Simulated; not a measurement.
Input

```yaml
crystal:
  lattice:
    - [-1.7749292407, 1.7749292407, 1.7749292407]
    - [1.7749292407, -1.7749292407, 1.7749292407]
    - [1.7749292407, 1.7749292407, -1.7749292407]
  atoms:
    - { symbol: Sn, position: [0.0, 0.0, 0.0] }
hamiltonian:
  xc: lda
  pseudopotentials:
    kind: paw
    paw:
      Sn: "pseudopotentials/Sn.paw"
basis:
  ecutwfc: 420
  fft_grid_basis: typed
kpoints:
  mp_grid: { grid: [13, 13, 13], shift: [0, 0, 0] }
magnetization:
  spin_polarized: false
scf:
  occupations: { method: fermi_dirac, width: 0.1 }
  lower_state_search: "off"
output:
  stress: true
  write_density: true
  write_potential: true
  elf: true
  volumetric_format: npy
```

Terminal output

```
Warning: the record states the generating functional pbe (its physics header spells it `PBE`), which answers neither for hamiltonian.xc's functional nor for the lda family's — results may be inconsistent (PPs are generated against a specific XC)
Engine: dft, aarch64-unknown-linux-gnu
Pseudopotentials: kind: paw
Pseudopotential: Sn, paw, valence charge 14, recommended cutoff 420 eV (normal) 
Functional definition: SPW92
  exchange = slater_x
  correlation = pw_c
Crystal: 1 atoms, lattice volume = 22.367 Å³
Basis set: ecut = 420 eV, 429 PW (Γ)
Bands: 11, of which v1, the nominal top of the filled ones, is band 7 counted from 1 (6 counted from 0)
Symmetry: 48 space group operations
Space group: Im-3m (ITA 229), of the structure as read, at distance tolerance 2.8e-5 Å
k-points: 84 of 2197
Non-local potential: Sn, projectors of the file, l = 0: 2, l = 1: 2, l = 2: 2, l = 3: 2
PAW form: soft (Blöchl's): semilocal exchange-correlation on the pseudo side does not see the compensation charge
PAW frozen core: Sn, regenerated for the run's functional, and the local potential with it (the file was generated under x = pbe(κ = 0.804, μ = 0.2195149727645171), c = pbe(β = 0.06672455060314922))
PAW one-centre angular grid: Sn, 590 points (default); XC on 64 Gauss nodes
Initial density: superposition of atomic densities (neutral atoms: chi_scale 0, normalization atom), corrected by the library's trained network
Initial wavefunctions: pseudopotential atomic-orbital guess
Functional: x = slater, c = lda
SCF iter   1: F=—  HF=-5879.406487 eV  |F-HF|=—  |Δ(HF+E_count)|=         —  Δρ=7.41e-3  dr2=5.47e-3  ethr=1.77e-3  ⟨swp⟩=5.1  Hψ=5487  notcnv=0
SCF iter   2: F=—  HF=-5879.404103 eV  |F-HF|=—  |Δ(HF+E_count)|=   2.38e-3  Δρ=3.85e-3  dr2=1.56e-3  ethr=3.90e-5  ⟨swp⟩=1.4  Hψ=1682  notcnv=0
SCF iter   3: F=—  HF=-5879.403621 eV  |F-HF|=—  |Δ(HF+E_count)|=   4.81e-4  Δρ=5.94e-4  dr2=9.03e-5  ethr=1.11e-5  ⟨swp⟩=2.5  Hψ=1460  notcnv=0
SCF iter   4: F=—  HF=-5879.403596 eV  |F-HF|=—  |Δ(HF+E_count)|=   2.58e-5  Δρ=2.00e-4  dr2=4.75e-6  ethr=6.45e-7  ⟨swp⟩=2.4  Hψ=1481  notcnv=0
SCF iter   5: F=—  HF=-5879.403592 eV  |F-HF|=—  |Δ(HF+E_count)|=   3.10e-6  Δρ=9.62e-5  dr2=1.53e-6  ethr=3.40e-8  ⟨swp⟩=2.0  Hψ=1504  notcnv=0
SCF iter   6: F=—  HF=-5879.403592 eV  |F-HF|=—  |Δ(HF+E_count)|=   8.91e-7  Δρ=2.48e-5  dr2=1.09e-7  ethr=1.09e-8  ⟨swp⟩=2.6  Hψ=1636  notcnv=0
SCF iter   7: F=-5879.403592 eV  HF=-5879.403592 eV  |F-HF|=1.68e-9  |Δ(HF+E_count)|=   6.76e-8  Δρ=2.93e-6  dr2=1.43e-9  ethr=7.14e-10  ⟨swp⟩=8.5  Hψ=6053  notcnv=0
SCF 1 converged in 7 iterations: F = -5879.403592 eV  dr2 = 1.43e-9
SCF converged after 7 iterations
Free energy (F): -5879.403592 eV
Harris-Foulkes:  -5879.403592 eV  (|F-HF|=1.68e-9)
Internal energy: -5879.383306 eV  (E = F + TS)
E sigma→0 (E₀):  -5879.393449 eV
Entropy (-TS):   -0.020286 eV (-20.286 meV/atom)
Fermi energy:    13.679514 eV
--- Per-component energies (eV) ---
  E_band       = -43.613884
  E_kinetic    = 190.401459
  E_local      = -689.814897  (includes V_loc(G=0)·N_el)
  E_nonlocal   = -28.047346
  E_hartree    = 469.067686
  E_xc         = -380.927458
  E_vxc        = -100.946706  (∫ρ·V_xc dr)
  E_paw        = -3993.793412  (= ΣΔE_a)
  E_vpaw       = -353.340140  (= ΣTr[D̂ρ^β])
  E_aug_tail   = -0.000000  (compensation charges beyond the density's cutoff)
  E_ewald      = -1446.694237
  E_core_change = 0.424898  (= ΣΔE_core)
  E_smearing   = -0.020286  (= −TS)
  E_closure    = 0.000000  (closes the sum)
  Σ components = -5879.403592   (vs F -5879.403592, Δ=0.00e0)
--- Stress (GPa, compression-positive) ---
       10.638501      -0.000000       0.000000
       -0.000000      10.638501       0.000000
       -0.000000       0.000000      10.638501
  P = ⅓ Tr σ = 10.6385 GPa (106.385 kbar)
--- Band table (eV; the first three rows and the last of 84) ---
  k-point 0: bands = ["-7.9505", "-7.9505", "-7.9505", "-7.7014", "-7.7014", "1.0010", "23.4788", "23.4788", "23.4788", "26.2397", "26.2397"]
  k-point 1: bands = ["-7.9557", "-7.9442", "-7.9284", "-7.7071", "-7.7019", "1.1524", "22.0687", "22.7883", "23.1821", "25.2911", "25.6077"]
  k-point 2: bands = ["-7.9700", "-7.9295", "-7.8665", "-7.7210", "-7.7031", "1.6089", "19.2574", "21.4738", "22.3868", "24.4772", "24.7039"]
  k-point 83: bands = ["-8.0071", "-8.0023", "-7.5944", "-7.5944", "-7.5922", "11.3118", "13.0365", "13.0365", "13.5311", "17.6773", "18.1814"]
```

Time and hardware: the run behind this took 1.4 s of wall time on 2 threads of Arm Neoverse V2. The host was shared, so the time is rough. The program was a development build.
